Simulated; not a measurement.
```cif
data_structure
_symmetry_space_group_name_H-M 'P 1'
_symmetry_Int_Tables_number 1
_cell_length_a 3.8467
_cell_length_b 3.8467
_cell_length_c 3.8467
_cell_angle_alpha 60.000
_cell_angle_beta 60.000
_cell_angle_gamma 60.000
_cell_volume 40.25
loop_
_atom_site_label
_atom_site_type_symbol
_atom_site_fract_x
_atom_site_fract_y
_atom_site_fract_z
_atom_site_occupancy
Li1 Li 0.00000 0.00000 0.00000 1
Br1 Br 0.50000 0.50000 0.50000 1
```

```yaml
orbitals: PBE
datasets: hard PAW set made for 700 eV
k_mesh: 4×4×4
empty_bands: 106
response_cutoff: 200 eV
wave_cutoff: 700 eV
frequencies: contour deformation
q_→_0_term: the completed-sum build's own treatment
band_sums: completed
spin-orbit_coupling: off
```

Program: an electronic-structure code. The Kohn-Sham gap (direct at Γ) is 5.08 eV and the electronic dielectric constant on this mesh 3.4.

Question: By how much does G0W0 change the gap?

Answer: By +2.37 eV, to 7.45 eV. The valence edge moves by -1.99 eV (Z = 0.80) and the conduction edge by +0.37 eV (Z = 0.84).

This ran on a trial build of the method. The cell is a model at fixed atoms and needn't be the relaxed known crystal. The mesh is coarse, so these are values at the stated settings, not converged ones. The response is still cut, so the gap isn't quite at its basis limit. The build that completes the sums treats q → 0 its own way, which shifts gaps on a coarse mesh by up to tenths of an eV.
